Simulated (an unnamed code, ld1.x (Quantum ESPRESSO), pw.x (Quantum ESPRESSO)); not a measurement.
**From atom to crystal: ultrasoft potential for Cs**

ld1.x (Quantum ESPRESSO) 7.5 input, shortened:

```
&input
   title='Cs', zed=55., rel=1, dft='PBE', iswitch=3,
   config='[Xe] 5d0 6s1 6p0'
 /
 &inputp
   pseudotype=3, tm=.true., lloc=-1, rcloc=4.50,
   nlcc=.true., rcore=1.85,
   which_augfun='PSQ', rmatch_augfun_nc=.true.
 /
6
5S  1  0   2.00   0.00  2.60  3.35  0.0
6S  2  0   1.00   0.00  2.60  3.35  0.0
5P  2  1   6.00   0.00  2.75  2.85  0.0
6P  3  1   0.00   0.00  2.75  2.85  0.0
5D  3  2   0.00   0.00  3.90  4.75  0.0
5D  3  2   0.00   0.60  3.90  4.75  0.0
 &test
   configts(1)='5s2 5p6 5d0 6s1 6p0'
 /
```

Atomic tests: cutoffs needed: 10 Ry and 15 Ry (the cutoffs (Ry, on a coarse ladder) from which the occupation-weighted sum of valence levels, in a spherical-Bessel basis at the reference potential, stays within 10 and 1 mRy of its value at 400 Ry); ghost test: no extra level below or beside the all-electron valence levels (s, p, d, f tested) (spherical-Bessel basis up to 400 Ry, 20 bohr box); configuration tests: test run stopped at test 2 of 7 (negative rho).

Crystal test: bcc Cs in pw.x 7.5, no spin, 8³ k-points, Fermi–Dirac smearing 0.01 Ry, cutoffs 40/320 Ry. The reference is all-electron LAPW (unnamed code) with the same functional, mesh and smearing; V0 and B0 come from Birch–Murnaghan fits to the pressures at five volumes. Errors are pseudo minus all-electron; Δ is the rms difference of the E(V) curves that follow from these fits, minima aligned, over ±6 % about the mean V0. Mesh and smearing are coarse, so the numbers serve the comparison and aren't converged zero-temperature values; the lattice is a test structure that the element need not adopt.

All-electron: a0 = 6.162 Å (V0 = 117.01 Å³/atom), B0 = 1.9 GPa.

Q: How far does the potential miss the all-electron equation of state?

A: mean pressure error (GPa): +0.00; a0 (Å): 6.166; a0 error (%): +0.06; B0 error (%): +1.0; Δ (meV/atom): 0.1. Atomic configuration tests: test run stopped at test 2 of 7 (negative rho).

| V (Å³/atom) | P all-electron (GPa) | P pseudo (GPa) |
| --- | --- | --- |
| 111.296 | 0.10 | 0.11 |
| 114.225 | 0.05 | 0.05 |
| 117.154 | -0.00 | 0.00 |
| 120.083 | -0.05 | -0.04 |
| 123.012 | -0.09 | -0.08 |

Q: At the middle volume, how do free energy and pressure move when the wave cutoff is lowered (ecutrho held at 320 Ry)?

A:

```tsv
cutoff (Ry)	shift of F (meV/atom)	shift of P (GPa)
18	+2.6	-0.01
24	+1.2	-0.00
32	+0.1	+0.00
```

Input at the middle volume:

```
&control
  calculation='scf', prefix='x', pseudo_dir='./', outdir='./tmp', tstress=.true., disk_io='low'
/
&system
  ibrav=0, nat=1, ntyp=1, ecutwfc=40, ecutrho=320, nbnd=12,
  occupations='smearing', smearing='fd', degauss=0.01
/
&electrons
  conv_thr=1e-09, mixing_beta=0.4, electron_maxstep=70
/
ATOMIC_SPECIES
Cs 1.0 Cs.UPF
CELL_PARAMETERS angstrom
  -3.08247131 3.08247131 3.08247131
  3.08247131 -3.08247131 3.08247131
  3.08247131 3.08247131 -3.08247131
ATOMIC_POSITIONS crystal
Cs 0.0000 0.0000 0.0000
K_POINTS automatic
8 8 8 0 0 0
```

```bash
pw.x < Cs.scf.in > Cs.scf.out
```

Lines of the output:

```
Message from routine setup:
     using ibrav=0 with symmetry is DISCOURAGED, use correct ibrav instead
     lattice parameter (alat)  =      10.0892  a.u.
     unit-cell volume          =     790.5944 (a.u.)^3
     number of electrons       =         9.00
     number of Kohn-Sham states=           12
     kinetic-energy cutoff     =      40.0000  Ry
     charge density cutoff     =     320.0000  Ry
     scf convergence threshold =      1.0E-09
     Exchange-correlation= PBE
     number of k points=    29  Fermi-Dirac smearing, width (Ry)=  0.0100
     iteration #  1     ecut=    40.00 Ry     beta= 0.40
     c_bands:  1 eigenvalues not converged
     total energy              =     -41.75859669 Ry
     estimated scf accuracy    <       0.00170735 Ry
     iteration #  2     ecut=    40.00 Ry     beta= 0.40
     total energy              =     -41.75860303 Ry
     estimated scf accuracy    <       0.00035717 Ry
     iteration #  3     ecut=    40.00 Ry     beta= 0.40
     total energy              =     -41.75871913 Ry
     estimated scf accuracy    <       0.00002686 Ry
     iteration #  4     ecut=    40.00 Ry     beta= 0.40
     total energy              =     -41.75872120 Ry
     estimated scf accuracy    <       0.00000417 Ry
     iteration #  5     ecut=    40.00 Ry     beta= 0.40
     total energy              =     -41.75872259 Ry
     estimated scf accuracy    <          8.9E-09 Ry
     iteration #  6     ecut=    40.00 Ry     beta= 0.40
     total energy              =     -41.75872274 Ry
     estimated scf accuracy    <          2.9E-09 Ry
     iteration #  7     ecut=    40.00 Ry     beta= 0.40
     total energy              =     -41.75872274 Ry
     estimated scf accuracy    <          6.5E-09 Ry
     iteration #  8     ecut=    40.00 Ry     beta= 0.40
     the Fermi energy is     2.0949 ev
!    total energy              =     -41.75872274 Ry
     estimated scf accuracy    <          1.5E-11 Ry
     smearing contrib. (-TS)   =      -0.00547899 Ry
     The total energy is F=E-TS. E is the sum of the following terms:
     one-electron contribution =     -19.51774486 Ry
     hartree contribution      =      10.53416653 Ry
     xc contribution           =      -7.46695596 Ry
     ewald contribution        =     -25.30270946 Ry
     convergence has been achieved in   8 iterations
          total   stress  (Ry/bohr**3)                   (kbar)     P=        0.01
```

The run at the middle volume (29 k-points, 8 iterations) took about 32 s on one core of a shared host (Neoverse-V1, 32 threads, 247 GiB, load 16).
